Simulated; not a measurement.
## What DFT gives for CuBiS

```
Cu Bi S
1.0
     2.20213    3.58992    0.00000
     2.20213   -3.58992    0.00000
     0.00000    0.00000   -8.64468
Cu Bi S
2 2 2
Direct
  0.43280 0.56720 0.75140
  0.56720 0.43280 0.25140
  0.99500 0.00500 0.50000
  0.00500 0.99500 0.00000
  0.78590 0.21410 0.75160
  0.21410 0.78590 0.25160
```

Method: r2SCAN, no spin polarisation; PAW, plane waves to 500 eV, 9×9×4 Γ-centred mesh, fermi-dirac occupations (width 0.1 eV), atoms fixed.

- Contacts: Cu–S at 2.44 Å: least valence density 0.38 e/Å³ and ELF 0.21 there. Bi–S at 2.64 Å: least valence density 0.39 e/Å³ and ELF 0.31 there. These are pseudo-fields; inside the PAW spheres they differ from the all-electron ones.
- Electronic structure: It is a metal, with about 3.9 states/eV a cell as the mean within 0.25 eV of the Fermi level, mostly Bi p (67 %) and S p (15 %).
- Forces: The largest is on S5 (and as large on other atoms): 1.39 eV/Å, components (0.00, -1.39, -0.04). It makes 116° with the line to a nearest neighbour, Cu1 at 2.44 Å.
- Stress: The pressure is -0.2 GPa (compression positive), so with the atoms held at these fractions the cell is close to zero pressure; the forces are large, so a full relaxation may end otherwise. The principal stresses -8.7, 0.1, 8.0 GPa differ, so its shape would change too.

Origin: a known structure type with other elements, at an estimated volume, so it need not be a known compound. Caveats: many states at the Fermi level without spin polarisation, so a magnetic state may lie lower.

The run behind this (6 atoms in its input) needed 3.5 min (wall time) on one thread (processor not recorded). The program was a development build.
